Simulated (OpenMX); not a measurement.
TiP:

```
CELL_PARAMETERS angstrom
2.15385 -1.92905 0.00000
2.15385 1.92905 0.00000
-1.97811 0.00000 4.25611
ATOMIC_POSITIONS crystal
Ti 0.00000 0.00000 0.00000
P 0.00000 0.00000 0.50000
```

The cell was built by a generator and needn't be a form met in nature.

Base run:

| Item | Value |
| --- | --- |
| Program | OpenMX 3.8.5 |
| Functional | PBE |
| Dispersion | D3 |
| Potentials or basis | OpenMX 2013 PBE set, Ti7.0-s3p2d2, P7.0-s2p2d1f1, grid cutoff 400 Ry |
| k mesh | 7 × 7 × 5 |
| Occupations | fermi-dirac, width 0.05 eV |
| Spin | no spin polarisation |

Its results: band gap on the k mesh none (metal or under the smearing width); pressure -6.2 GPa.

Q: The run is repeated on the same cell with these changes: dispersion from D3 to D4. What comes out?

A: Band gap on the k mesh none (metal or under the smearing width); pressure -5.3 GPa.

Caveats: the basis of atomic orbitals isn't converged, which shifts pressures, moduli and gaps; pairwise dispersion overbinds metals, which lowers pressure and volume.

Wall-clock times with 2 atoms in the input: PBE+D3 single point, 2.4 min; PBE+D4 single point, 2.4 min. They ran on one thread of Intel Xeon 6975P-C (Granite Rapids). The times give a sense of scale, and aren't a controlled comparison. The hosts were shared with other jobs.
